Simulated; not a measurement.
Electron–phonon coupling and T_c of LaZn, calculated with an electronic-structure code

Space group Pm-3m (No. 221), 2 atoms in the cell of the first input below: a = 3.762 Å, b = 3.762 Å, c = 3.762 Å, α = 90.00°, β = 90.00°, γ = 90.00°.

The cell was built from a prototype of a structure type listed for this compound, relaxed without spin–orbit coupling to zero pressure (pressure 0.0 GPa with this functional, without spin–orbit coupling). Functional: PBE.

Input:

```yaml
crystal:
  lattice:
    - [3.7624591579, 0.0, 0.0]
    - [0.0, 3.7624591579, 0.0]
    - [0.0, 0.0, 3.7624591579]
  atoms:
    - { symbol: La, position: [0.0, 0.0, 0.0] }
    - { symbol: Zn, position: [0.5, 0.5, 0.5] }
basis:
  ecutwfc: 420
  ecutrho_ratio: 4
kpoints:
  mp_grid: { grid: [10, 10, 10] }
hamiltonian:
  xc: pbe
scf:
  occupations: { method: methfessel_paxton, width: 0.2 }
output: {}
phonons:
  supercell: [2, 2, 2]
  qpath:
    path:
      - [[0.0, 0.0, 0.0], [0.0, 0.5, 0.0], [0.5, 0.5, 0.0], [0.0, 0.0, 0.0], [0.5, 0.5, 0.5], [0.0, 0.5, 0.0]]
      - [[0.5, 0.5, 0.5], [0.5, 0.5, 0.0]]
    npoints: 6
  electrical_resistivity: { mesh: [20, 20, 20], temperatures: [50, 100, 200, 300, 500] }
  superconductivity: { mesh: [20, 20, 20], eliashberg_equations: false }
```

```bash
dft run input.yaml --threads 8 --pin off --max-ram 15360MiB --backend cpu --events-out ev --progress --plain --runs-dir out
```

Time: 58 s on 8 threads of Arm Neoverse V2, with other jobs on the host, peak memory 2.5 GiB.

On the finest mesh λ = 0.7214, ω_log = 8.237 meV, N(E_F) = 1.050 states per eV, spin and cell. λ by mesh: 20×20×20 0.721, 10×10×10 0.676, 5×5×5 0.724.

Problem. What T_c does McMillan's formula in the Allen–Dynes form give for μ* = 0.10?

Solution. T_c = (ω_log/1.2) exp[−1.04(1+λ)/(λ − μ*(1+0.62λ))] = (95.59 K/1.2) × exp(−1.7903/0.5767) = 3.57 K. λ still moved by 6 % between the two finest meshes, so T_c isn't settled to the digits shown. By mesh, finest first, the same formula gives 3.57, 3.05, 3.71 K.

```csv
μ*,McMillan (K),Allen–Dynes with strong-coupling factors (K)
0.08,4.14,4.33
0.10,3.57,3.72
0.12,3.03,3.14
0.13,2.77,2.87
0.14,2.53,2.61
0.16,2.06,2.12
0.20,1.26,1.30
```

Caveats: no spin-orbit coupling, which matters for these elements; small supercell, couplings not converged in it; with so small a supercell and a typed μ*, T_c can miss a measured one by a factor of two or more; λ is not converged in the mesh, and T_c depends on it steeply.

The results place LaZn in the intermediate-coupling regime, with a phonon-mediated T_c of a few kelvin at ordinary values of μ*. The low ω_log of 8.237 meV is what heavy atoms and fairly soft metallic bonding would be expected to give. Soft modes have opposing effects: they lower the energy scale that multiplies the exponential, but raise λ for a given electronic matrix element. The states at the Fermi level probably have substantial La 5d character, since the Zn 3d shell is filled and lies deep, and such states can couple well to lattice displacements.

T_c falls from 3.57 to 1.26 K as μ* rises from 0.10 to 0.20, because the Coulomb repulsion cancels a growing part of a only moderately strong attraction. The strong-coupling factors change little by comparison, as expected at this λ. The calculation thus supports conventional pairing as a plausible mechanism, but the integrated λ doesn't reveal whether La-dominated or Zn-dominated vibrations provide most of the coupling.
